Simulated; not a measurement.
Candidate structures of MnSe

Level of theory: DFT, PBE, all-electron LAPW, scalar-relativistic.

Each cell is taken as listed (from a database or a relaxation; residual pressures are under 0.6 GPa and forces under 0.08 eV/Å), on meshes of about 0.2 Å⁻¹ spacing; energies are extrapolated to zero smearing, with no zero-point or thermal terms. Other structures, the observed one among them, may be missing from this set and lie lower. All runs are spin-polarised from parallel starts; other orders weren't tried.

Question: Order the structures by energy per atom, lowest first, and give the differences.
A.
```cif
data_structure
_symmetry_space_group_name_H-M 'F-43m'
_symmetry_Int_Tables_number 216
_cell_length_a 5.9315
_cell_length_b 5.9315
_cell_length_c 5.9315
_cell_angle_alpha 90.000
_cell_angle_beta 90.000
_cell_angle_gamma 90.000
_cell_volume 208.69
loop_
_atom_site_label
_atom_site_type_symbol
_atom_site_symmetry_multiplicity
_atom_site_Wyckoff_symbol
_atom_site_fract_x
_atom_site_fract_y
_atom_site_fract_z
_atom_site_occupancy
Mn1 Mn 4 a 0.00000 0.00000 0.00000 1
Se1 Se 4 d 0.25000 0.25000 0.75000 1
```
(zincblende type, relaxed by us; 11×11×11 mesh on the primitive cell, smearing 0.05 eV, P = 0.0 GPa, final moment 2.49 μB/atom)
B.
Space group Fm-3m (No. 225). a = 5.379 Å, b = 5.379 Å, c = 5.379 Å, α = 90.00°, β = 90.00°, γ = 90.00°
```
atom  site  symmetry       x       y       z
  Mn    4a      m-3m  0.0000  0.0000  0.0000
  Se    4b      m-3m  0.5000  0.0000  0.0000
```
(rocksalt type, relaxed by us; 15×15×15 mesh on the primitive cell, smearing 0.05 eV, P = 0.0 GPa, final moment 2.30 μB/atom)

Answer: A (0 meV/atom), B (13 meV/atom).

Run times: of two timed runs behind this (inputs of 2 atoms), the shorter took 45 s of wall time and the longer 47 s, on one thread (processor not recorded). The program was a development build.
